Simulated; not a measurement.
**TaNO under strain — quadrupolar parameters**

The cell is an entry of the Crystallography Open Database (COD), relaxed with PBE at fixed cell and then changed (z stretched by 3 %, ions relaxed).

```cif
data_structure
_symmetry_space_group_name_H-M 'P 1'
_symmetry_Int_Tables_number 1
_cell_length_a 4.9900
_cell_length_b 5.0500
_cell_length_c 5.3515
_cell_angle_alpha 90.000
_cell_angle_beta 99.520
_cell_angle_gamma 90.000
_cell_volume 133.00
loop_
_atom_site_label
_atom_site_type_symbol
_atom_site_fract_x
_atom_site_fract_y
_atom_site_fract_z
_atom_site_occupancy
Ta1 Ta 0.29343 0.04608 0.21754 1
Ta2 Ta 0.70657 0.54608 0.28246 1
Ta3 Ta 0.70657 0.95392 0.78246 1
Ta4 Ta 0.29343 0.45392 0.71754 1
N5 N 0.44485 0.75594 0.47479 1
N6 N 0.55515 0.25594 0.02521 1
N7 N 0.55515 0.24406 0.52521 1
N8 N 0.44485 0.74406 0.97479 1
O9 O 0.06072 0.32115 0.35176 1
O10 O 0.93928 0.82115 0.14824 1
O11 O 0.93928 0.67885 0.64824 1
O12 O 0.06072 0.17885 0.85176 1
```

Sites (sets of like atoms) are named by element and the number of their first atom in this list.

Computed with an electronic-structure code: DFT, PBE, plane waves and PAW, scalar-relativistic, 420 eV cutoff, Γ-centred 6×6×6 k-points, Fermi–Dirac smearing 0.02 eV.

V_zz is the principal component of the electric field gradient with the largest magnitude, η = (V_xx − V_yy)/V_zz and C_Q = eQV_zz/h.

¹⁸¹Ta: I = 7/2, Q = 3170 mb; ¹⁴N: I = 1, Q = 20.44 mb; ¹⁷O: I = 5/2, Q = -25.58 mb. Nuclear quadrupole moments: year-2017 set (Pyykkö).

| site | atoms (order as listed) | first shell | V_zz (10²¹ V/m²) | η | C_Q (MHz) |
| --- | --- | --- | --- | --- | --- |
| Ta | 1, 2, 3, 4 | 3 O at 2.02–2.21 Å, 4 N at 2.07–2.22 Å | -13.31 | 0.36 | -1020 |
| N | 5, 6, 7, 8 | 4 Ta at 2.07–2.22 Å | 1.20 | 0.47 | 0.591 |
| O | 9, 10, 11, 12 | 3 Ta at 2.02–2.21 Å | -3.08 | 0.85 | 1.91 |

Without spin–orbit coupling the gradients at and beside Ta can be off by some per cent, at some sites by more. With these PAW files V_zz is typically within 2 to 3 % of all-electron values, but misses above 10 % occur on Ta.

Cost: the run behind this (12 atoms in its input) took 45 s of wall time on 4 threads of Arm Neoverse V1, with a peak memory of 0.89 GiB. Launch command: `dft run input.yaml --threads 4 --pin off --max-ram 8192MiB --backend cpu --events-out ev --progress --plain --runs-dir out`. The host was shared, and the program was a development build.
